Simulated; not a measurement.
Trial structures of BSe: starts and ends

Level of theory: DFT PBE, scalar-relativistic, plane waves, PAW. All cells share a 420 eV cutoff and Γ-centred k meshes spaced at most about 0.3 Å⁻¹ (about 0.25 or finer for metals, 2π included). No spin polarisation in the final relaxations.

Each guess was relaxed in cell and atoms at zero pressure, within the symmetry of its start. Temperature and zero-point effects are left out. Coordination counts Se atoms around B (those within 1.25 times the shortest such distance or 1.15 times the sum of covalent radii).

| guess | made from | start group | V start (Å³/atom) | end group | V end (Å³/atom) | coordination at the end | gap on mesh (eV) | E over the lowest end (meV/atom) |
| --- | --- | --- | --- | --- | --- | --- | --- | --- |
| 1 | random cell | P6/mmm | 17.6 | P6/mmm | 29.9 | B 2 | 0 | 749 |
| 2 | VMo type | Cmmm | 16.3 | Cmmm | 18.6 | B 4 | 0 | 337 |
| 3 | random cell | I4/mmm | 22.3 | ? | ? | ? | ? | ? |
| 4 | FeS type | P4/nmm | 17.5 | P4/nmm (anti-litharge) | 21.9 | B 4 | 0 | 0 |
| 5 | SiC type | F-43m | 14.6 | F-43m (zinc blende) | 15.5 | B 4 | 0 | 223 |

Guess 3 as it starts:

```
CELL_PARAMETERS angstrom
-2.24003 2.24003 2.21866
2.24003 -2.24003 2.21866
2.24003 2.24003 -2.21866
ATOMIC_POSITIONS crystal
B 0.50000 0.50000 0.00000
Se 0.00000 0.00000 0.00000
```

Question: Predict the end of this guess and its energy over the lowest end.

Answer: It ends in the rock salt type, space group Fm-3m (No. 225), with a = 4.705 Å, 13.0 Å³/atom and no gap. It lies 228 meV/atom over the lowest end, within the noise of guess 5 and below guess 2. Counting Se atoms around B, this end has B 6 and the lowest (guess 4) has B 4.

```
CELL_PARAMETERS angstrom
0.00000 2.35248 2.35248
2.35248 0.00000 2.35248
2.35248 2.35248 0.00000
ATOMIC_POSITIONS crystal
B 0.50000 0.50000 0.50000
Se 0.00000 0.00000 0.00000
```

Energies over the elements count from the elements' standard structures at the same level, with no fitted energy shifts.

Question: Is the lowest end bound against the elements?

Answer: No: its formation energy is +0.70 eV/atom. The separate elements lie lower, so it is unstable against them.

For metals, differences of a few meV/atom aren't resolved. No dispersion correction is applied, so the spacing and binding between layers, chains or molecules are poorly described (P4/nmm, Cmmm, P6/mmm), and this can change margins and order among such cells. In F-43m, Fm-3m, Cmmm, P6/mmm an odd number of electrons in the primitive cell allows no gap without spin; a larger cell or a magnetic state could open one. A magnetic state wasn't ruled out in cells without spin, among them F-43m, Fm-3m, Cmmm, P6/mmm. The reference form of Se is held partly by dispersion forces, which this level lacks. Cells relaxed within their symmetry can be saddle points. A lower structure may well exist outside this small set. Some types were kept out of the candidates beforehand, so the set may lack a known form.

Run times: 5 of the runs behind this (PBE cell relaxation; inputs of 2 to 4 atoms) took 14 s to 4 min of wall time each (median 24 s), on one thread of Arm Neoverse V2. Launch command: `dft run input.yaml --threads 1 --pin off --max-ram 2560MiB --backend cpu --events-out ev --progress --plain --runs-dir out`. The hosts were shared, and the program was a development build.
